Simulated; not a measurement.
# BP: strong compression

An exercise on one series of results from a longer session: the logs are not shown, and one member is left open.

Method: DFT r²SCAN, with the methods named in each step.

**Starting point**

It takes space group Fm-3m (No. 225, cubic). The conventional cell has a = 4.320 Å, b = 4.320 Å, c = 4.320 Å, α = 90.00°, β = 90.00°, γ = 90.00°. B (site symmetry m-3m) has 6 P at 2.16 Å as nearest neighbours. P (site symmetry m-3m) is surrounded by 6 B at 2.16 Å.

As a file:

```
CELL_PARAMETERS angstrom
0.00000 2.16002 2.16002
2.16002 0.00000 2.16002
2.16002 2.16002 0.00000
ATOMIC_POSITIONS crystal
B 0.00000 0.00000 0.00000
P 0.50000 0.50000 0.50000
```

Whether this phase is the stable one at these pressures isn't tested.

Atoms are numbered in the order of the input: B1, P2.

Set-up of the first run:

File input.yaml:

```yaml
crystal:
  lattice:
    - [0.0, 2.1600173983, 2.1600173983]
    - [2.1600173983, 0.0, 2.1600173983]
    - [2.1600173983, 2.1600173983, 0.0]
  atoms:
    - { symbol: B, position: [0.0, 0.0, 0.0] }
    - { symbol: P, position: [0.5, 0.5, 0.5] }
kpoints:
  mp_grid: { grid: [17, 17, 17] }
  band_path:
    path:
      - [0.0, 0.0, 0.0]
      - [0.5, 0.0, 0.5]
      - [0.625, 0.25, 0.625]
      - [0.375, 0.375, 0.75]
      - [0.0, 0.0, 0.0]
      - [0.5, 0.5, 0.5]
      - [0.5, 0.25, 0.75]
      - [0.5, 0.0, 0.5]
    npoints: 14
scf:
  occupations: { method: fermi_dirac, width: 0.1 }
hamiltonian:
  xc: r2scan
  pseudopotentials: { kind: all_electron, lapw: { basis_error: 0.001 } }
output:
  forces: true
  stress: true
  eigenvalues: true
  populations: true
  dos: { projected: true, de: 0.2, e_range: [-14, 8] }
```

The run is started by

```sh
dft run input.yaml --threads 1 --pin off --max-ram 2048MiB --backend cpu --events-out ev --progress --plain --runs-dir out
```

Steps of the session up to this table: The reference volume, LAPW; Volume scaled by 1, crystal datasets; Volume scaled by 0.94, LAPW; Volume scaled by 0.88, LAPW; Volume scaled by 0.8, LAPW; Volume scaled by 0.72, LAPW; Volume scaled by 0.64, LAPW; Volume scaled by 0.55, LAPW; Volume scaled by 0.55, crystal datasets.

One of the session's tables, all rows but one given; the rest of the session is left out.

| method | volume over the first | volume (Å³/atom) | pressure (GPa) |
| --- | --- | --- | --- |
| LAPW | 1 | 10.078 | 0.04 |
| LAPW | 0.94 | 9.473 | 11.09 |
| LAPW | 0.88 | 8.869 | 25.82 |
| LAPW | 0.8 | 8.062 | 53.63 |
| LAPW | 0.72 | ? | ? |
| LAPW | 0.64 | 6.450 | 159.44 |
| LAPW | 0.55 | 5.543 | 275.49 |
| PAW | 1 | 10.078 | 0.01 |
| PAW | 0.94 | 9.473 | 11.04 |
| PAW | 0.88 | 8.869 | 25.76 |
| PAW | 0.8 | 8.062 | 53.51 |
| PAW | 0.72 | 7.256 | 95.23 |
| PAW | 0.64 | 6.450 | 159.11 |
| PAW | 0.55 | 5.543 | 275.20 |
| PAW (level accurate) | 0.55 | 5.543 | 275.94 |
| crystal datasets | 1 | 10.078 | 0.02 |
| crystal datasets | 0.55 | 5.543 | 275.45 |

Estimate the missing values for LAPW, 0.72.

The run gave: volume (Å³/atom): 7.256; pressure (GPa): 95.46.

Caveats from the session: Warnings in the runs' records: crystal datasets made.

Time and hardware: 18 timed runs behind this (inputs of 2 atoms) needed 2.9 to 13 s of wall time each (median 9.6 s), on one thread of AMD EPYC 7R43 (Zen 3). The hosts were shared, so the times are rough. The program was a development build.
